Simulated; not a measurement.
## Notes on NaAu₂

```xyz
6
Lattice="0.0000 3.7916 3.7916 3.7916 0.0000 3.7916 3.7916 3.7916 0.0000" Properties=species:S:1:pos:R:3 pbc="T T T"
Na    0.0000    0.0000    0.0000
Na    1.8958    1.8958    1.8958
Au    4.7395    4.7395    4.7395
Au    4.7395    2.8437    2.8437
Au    2.8437    2.8437    4.7395
Au    2.8437    4.7395    2.8437
```

Single point with PBE, no spin polarisation. Cutoff 420 eV, PAW datasets, 8×8×8 Γ-centred k mesh, cold filling (width 0.2835 eV).

- Charges: Bader charges in e: Na +0.79, Au -0.40. In the mean Na gives up most and Au takes most.
- Contacts: Au–Au at 2.68 Å: least valence density 0.42 e/Å³ and ELF 0.26 there. Na–Au at 3.14 Å: least valence density 0.07 e/Å³ and ELF 0.04 there. Na–Na at 3.28 Å: least valence density 0.03 e/Å³ and ELF 0.05 there, so no covalent bond. Both are smooth PAW fields, read partly inside the augmentation spheres.
- Electronic structure: It is a metal, with about 1.4 states/eV a cell as the mean within 0.25 eV of the Fermi level.
- Stress: The pressure is 14.7 GPa (compression positive), so with the atoms held at these fractions the cell would first expand.
- Formation energy: -0.27 eV an atom against the elements' usual phases (free molecules for gases, crystals otherwise, with no correction for O₂ or N₂), so it is bound against them; other compounds may still compete. Relaxing would lower it.

Origin: a known structure type with other elements, at an estimated volume, so it need not be a known compound. Caveats: wide smearing.

Cost: the run behind this (6 atoms in its input) took 42 s (wall time) on one thread (processor not recorded). The program was a development build.
